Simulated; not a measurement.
## B(As,Sb): orderings on the zincblende lattice

Small ordered supercells, each relaxed with r2SCAN; x is the share of Sb. They stand for particular orderings, not for the random alloy. No spin polarisation and no zero-point or thermal terms; whether a cell exists isn't addressed.

B4SbAs3 (Amm2, 8 atoms):
```cif
data_structure
_symmetry_space_group_name_H-M 'Amm2'
_symmetry_Int_Tables_number 38
_cell_length_a 3.4696
_cell_length_b 6.9413
_cell_length_c 9.8206
_cell_angle_alpha 90.000
_cell_angle_beta 90.000
_cell_angle_gamma 90.000
_cell_volume 236.52
loop_
_atom_site_label
_atom_site_type_symbol
_atom_site_symmetry_multiplicity
_atom_site_Wyckoff_symbol
_atom_site_fract_x
_atom_site_fract_y
_atom_site_fract_z
_atom_site_occupancy
As1 As 2 a 0.00000 0.50000 0.50161 1
As2 As 4 e 0.50000 0.25246 0.74983 1
Sb1 Sb 2 a 0.00000 0.50000 0.99924 1
B1 B 2 b 0.50000 0.50000 0.37581 1
B2 B 4 d 0.00000 0.76014 0.12982 1
B3 B 2 b 0.50000 0.50000 0.86405 1
```

B4SbAs3 (Pmm2, 8 atoms):
```cif
data_structure
_symmetry_space_group_name_H-M 'Pmm2'
_symmetry_Int_Tables_number 25
_cell_length_a 3.4660
_cell_length_b 6.9365
_cell_length_c 4.9022
_cell_angle_alpha 90.000
_cell_angle_beta 90.000
_cell_angle_gamma 90.000
_cell_volume 117.86
loop_
_atom_site_label
_atom_site_type_symbol
_atom_site_symmetry_multiplicity
_atom_site_Wyckoff_symbol
_atom_site_fract_x
_atom_site_fract_y
_atom_site_fract_z
_atom_site_occupancy
As1 As 2 g 0.00000 0.24229 0.00010 1
B1 B 2 h 0.50000 0.23517 0.75983 1
As2 As 1 c 0.50000 0.00000 0.50391 1
B2 B 1 a 0.00000 0.00000 0.25974 1
Sb1 Sb 1 d 0.50000 0.50000 0.49755 1
B3 B 1 b 0.00000 0.50000 0.21895 1
```

B2SbAs (Pmn2_1, 8 atoms):
```cif
data_structure
_symmetry_space_group_name_H-M 'Pmn2_1'
_symmetry_Int_Tables_number 31
_cell_length_a 3.5500
_cell_length_b 7.1104
_cell_length_c 5.0100
_cell_angle_alpha 90.000
_cell_angle_beta 90.000
_cell_angle_gamma 90.000
_cell_volume 126.46
loop_
_atom_site_label
_atom_site_type_symbol
_atom_site_symmetry_multiplicity
_atom_site_Wyckoff_symbol
_atom_site_fract_x
_atom_site_fract_y
_atom_site_fract_z
_atom_site_occupancy
As1 As 2 a 0.00000 0.38328 0.99579 1
B1 B 2 a 0.50000 0.38969 0.23117 1
Sb1 Sb 2 a 0.00000 0.86779 0.00240 1
B2 B 2 a 0.50000 0.85968 0.27065 1
```

B4Sb3As (Cm, 8 atoms):
```cif
data_structure
_symmetry_space_group_name_H-M 'Cm'
_symmetry_Int_Tables_number 8
_cell_length_a 12.0355
_cell_length_b 3.6338
_cell_length_c 6.2947
_cell_angle_alpha 90.000
_cell_angle_beta 99.994
_cell_angle_gamma 90.000
_cell_volume 271.12
loop_
_atom_site_label
_atom_site_type_symbol
_atom_site_symmetry_multiplicity
_atom_site_Wyckoff_symbol
_atom_site_fract_x
_atom_site_fract_y
_atom_site_fract_z
_atom_site_occupancy
As1 As 2 a 0.49928 0.50000 0.99778 1
Sb1 Sb 2 a 0.49905 0.00000 0.50143 1
Sb2 Sb 2 a 0.25249 0.00000 0.75568 1
Sb3 Sb 2 a 0.24888 0.50000 0.24426 1
B1 B 2 a 0.05689 0.50000 0.16950 1
B2 B 2 a 0.06046 0.00000 0.70434 1
B3 B 2 a 0.32375 0.50000 0.94044 1
B4 B 2 a 0.30919 0.00000 0.43657 1
```

d is direct, i indirect.

| cell | x | volume (Å³/atom) | gap, PBE (eV) | gap, r2SCAN (eV) | gap, HSE06 (eV) |
| --- | --- | --- | --- | --- | --- |
| B4SbAs3 (Amm2, 8 atoms) | 0.250 | 14.78 | 0.85 i (Γ → Γ–Y (0.40)) | 1.00 i (Γ → Γ–Y (0.40)) | 1.47 i (Γ → Γ–Y (0.40)) |
| B4SbAs3 (Pmm2, 8 atoms) | 0.250 | 14.73 | 0.87 i (Γ → Γ–Z (0.40)) | 1.02 i (Γ → Γ–Z (0.40)) | 1.49 i (Γ → Γ–Z (0.40)) |
| B2SbAs (Pmn2_1, 8 atoms) | 0.500 | 15.81 | 0.72 i (Γ → Γ–Z (0.33)) | 0.85 i (Γ → Γ–Z (0.36)) | 1.30 i (Γ → Γ–Z (0.36)) |
| B4Sb3As (Cm, 8 atoms) | 0.750 | 16.95 | 0.75 i (Γ → (3/8, 3/8, -1/4)) | 0.87 i (Γ → (3/8, 3/8, -1/4)) | – |

**Question.** Which of the orderings at x = 0.250 has the lowest r2SCAN energy?

**Answer.** B4SbAs3 (Pmm2, 8 atoms); above it B4SbAs3 (Amm2, 8 atoms) by 16 meV an atom.

No spin-orbit coupling is included; it can move band edges with weight on the heavy atoms by tenths of an eV.

Where an edge lies off the special points, it is a point of the mesh or the k point where a search put PBE's edge or least direct gap, reused for the other functionals, whose own edges may lie a little apart.

The meshes of the hybrids are coarse, so their gaps aren't converged to the digits shown.

Wall times with 8 atoms in the input: PBE band structure (4 runs), 7.5 to 32 s each; r2SCAN single point (4 runs), 10 to 52 s each; PBE relaxation (3 runs), 23 s to 2.2 min each; r2SCAN relaxation (4 runs), 32 s to 2 min each; HSE06 single point (3 runs), 49 s to 4.5 min each. They ran on 4 threads of various AMD EPYC, Arm Neoverse and Intel Xeon processors. Launch command: `dft run input.yaml --threads 4 --pin off --max-ram 6451MiB --backend cpu --events-out ev --progress --plain --runs-dir out`. This isn't a like-for-like benchmark. The hosts were shared, and the program was a development build.
